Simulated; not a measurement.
## Trial structures of Al₃SiNO: starts and ends

Computed with an electronic-structure code, DFT PBE, scalar-relativistic, plane waves, PAW. All cells share a 420 eV cutoff and Γ-centred k meshes spaced at most about 0.3 Å⁻¹ (about 0.25 or finer for metals, 2π included). Collinear spin in cells that started with moments and kept them past the coarse steps, no spin elsewhere.

Each guess was relaxed in cell and atoms at zero pressure, within the symmetry of its start. Temperature and zero-point effects are left out. Coordination counts N or O atoms around Al and Si (for each partner element, those within 1.25 times its shortest distance or 1.15 times the sum of covalent radii, where it is the nearest in units of that sum or under 1.3; the shortest distance is added where it exceeds 1.18 times the sum of covalent radii; a slash parts the counts of unlike sites).

```csv
guess,made from,start group,V start (Å³/atom),end group,V end (Å³/atom),coordination at the end,gap on mesh (eV),largest moment (μB),E over the lowest end (meV/atom)
1,DyGaFeCo3 type,P2/m,13.6,P2/m,14.9,"Al 2 from 3.2 Å/3, Si 2 from 3.3 Å",0,-,0
2,LaFeCuNi3 type,P-6m2,14.0,?,?,?,?,?,?
3,LaAlCuNi3 type,P2/m,13.9,P2/m,14.8,"Al 1/4 from 3.0 Å, Si 2",0,-,567
4,LaMnAlNi3 type,P-6m2,14.1,P-6m2,15.1,"Al 2, Si 3 from 3.5 Å",0,0.5,1076
5,ZrScMnNi3 type,R3m,14.8,R3m,12.1,"Al 3, Si 1",0,-,34
6,DyGaFeCo3 type,P2/m,13.6,Pmmm,14.8,"Al 2, Si 4 from 3.0 Å",0,-,443
```

Guess 2 as it starts:

```
Al Si N O
1.0
     5.00483    0.00000    0.00000
    -2.50241    4.33431    0.00000
     0.00000    0.00000    3.88106
Al Si N O
3 1 1 1
Direct
  0.16805 0.33610 0.50000
  0.66390 0.83195 0.50000
  0.16805 0.83195 0.50000
  0.00000 0.00000 0.00000
  0.66667 0.33333 0.00000
  0.33333 0.66667 0.00000
```

Question: Fill in the missing row: what does this guess relax into, and where does it rank?

Answer: It ends in space group P-6m2 (No. 187), with a = 6.060 Å, c = 3.099 Å, 16.4 Å³/atom and no gap, with moments up to 1.8 μB. It lies 1.41 eV/atom over the lowest end, above guess 4 and so the highest of the set. The shortest distance is 2.21 Å (Al–O) in this end and 1.69 Å (Al–O) in the lowest (guess 1).

```yaml
crystal:
  lattice:
    - [6.06028, 0.00000, 0.00000]
    - [-3.03014, 5.24835, 0.00000]
    - [0.00000, 0.00000, 3.09918]
  atoms:
    - { symbol: Al, position: [0.18337, 0.36674, 0.50000] }
    - { symbol: Al, position: [0.63326, 0.81663, 0.50000] }
    - { symbol: Al, position: [0.18337, 0.81663, 0.50000] }
    - { symbol: Si, position: [0.00000, 0.00000, 0.00000] }
    - { symbol: N, position: [0.66667, 0.33333, 0.00000] }
    - { symbol: O, position: [0.33333, 0.66667, 0.00000] }
```

The zero of energy is the elements' standard structures at the same level (N₂, O₂ as molecules); no fitted shifts are applied.

Question: Is the lowest end bound against the elements?

Answer: Yes: its formation energy is −0.73 eV/atom. Whether it is stable depends on the other phases of the system, which aren't compared here.

The zero gap of R3m, P2/m at 14.8 Å³/atom may come from the functional, which often closes small gaps. A magnetic state wasn't ruled out in cells without spin, among them Pmmm. The magnetic state reached may not be the lowest. Cells relaxed within their symmetry can be saddle points. A lower structure may well exist outside this small set. Some candidate types were left out of the draw beforehand, so a known form may be missing.

Time and hardware: 6 of the runs behind this (PBE cell relaxation; inputs of 6 atoms) took 1.8 to 4.4 min of wall time each (median 2.5 min), on one thread of Arm Neoverse V2. Launch command: `dft run input.yaml --threads 1 --pin off --max-ram 2560MiB --backend cpu --events-out ev --progress --plain --runs-dir out`. The hosts were shared, and the program was a development build.
